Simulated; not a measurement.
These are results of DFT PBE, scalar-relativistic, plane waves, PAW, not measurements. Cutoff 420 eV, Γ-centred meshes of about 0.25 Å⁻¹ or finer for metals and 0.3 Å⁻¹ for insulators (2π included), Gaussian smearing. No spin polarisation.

All energies are static (0 K, no zero-point motion).

Compare these two cells of Si4B, each relaxed at this level.

1.

```cif
data_structure
_symmetry_space_group_name_H-M 'P2_1/c'
_symmetry_Int_Tables_number 14
_cell_length_a 5.0327
_cell_length_b 4.5175
_cell_length_c 6.2087
_cell_angle_alpha 90.000
_cell_angle_beta 102.742
_cell_angle_gamma 90.000
_cell_volume 137.68
loop_
_atom_site_label
_atom_site_type_symbol
_atom_site_symmetry_multiplicity
_atom_site_Wyckoff_symbol
_atom_site_fract_x
_atom_site_fract_y
_atom_site_fract_z
_atom_site_occupancy
Si1 Si 4 e 0.78581 0.76651 0.20460 1
Si2 Si 4 e 0.69814 0.32395 0.94066 1
B1 B 2 a 0.00000 0.50000 0.50000 1
```

2.

```cif
data_structure
_symmetry_space_group_name_H-M 'Immm'
_symmetry_Int_Tables_number 71
_cell_length_a 3.8765
_cell_length_b 5.2269
_cell_length_c 8.4917
_cell_angle_alpha 90.000
_cell_angle_beta 90.000
_cell_angle_gamma 90.000
_cell_volume 172.06
loop_
_atom_site_label
_atom_site_type_symbol
_atom_site_symmetry_multiplicity
_atom_site_Wyckoff_symbol
_atom_site_fract_x
_atom_site_fract_y
_atom_site_fract_z
_atom_site_occupancy
Si1 Si 8 l 0.00000 0.27193 0.83291 1
B1 B 2 a 0.00000 0.00000 0.00000 1
```

Question: Which form is favoured at zero pressure, and by what margin per atom?

Answer: Cell 2 is lower, by 13 meV/atom. Cell 1 has space group P2_1/c (No. 14), 13.8 Å³/atom and no gap on its mesh; cell 2 has space group Immm (No. 71), 17.2 Å³/atom and no gap. Counting Si atoms around B (those within 1.25 times the shortest such distance or 1.15 times the sum of covalent radii, 1.27 where that leaves under three), cell 1 has B 6 and cell 2 has B 4. Cell 1 and cell 2 both hold Si–Si nets. The lower one is the more open, so pressure narrows the difference. Even the lower one lies +0.43 eV/atom against the reference forms of the elements (uncorrected), so neither is stable at this level. Both come from trial cells of a structure search, whose lowest cell (I222, 16.5 Å³/atom) lies 47 meV/atom below the lower of the two.

The k mesh leaves some 4 meV/atom of noise in the energy of each metallic cell. With atoms moved at random, cell 2 (by 47 meV/atom) fell into a lower structure. Cell 1 had no clear such test and can be a saddle point. Some candidate types were left out of the draw beforehand, so a known form may be missing.

Wall time of the runs, where recorded: PBE cell relaxation (3 runs, 5 to 10 atoms), 2 to 8.8 min each on one thread; PBE phonon run, 12 min on 3 threads. They ran on Arm Neoverse N1. Launch command of the longest: `dft run input.yaml --threads 3 --pin off --max-ram 7680MiB --backend cpu --events-out ev --progress --plain --runs-dir out`. This isn't a like-for-like benchmark. The hosts were shared with other jobs. The program was a development build.
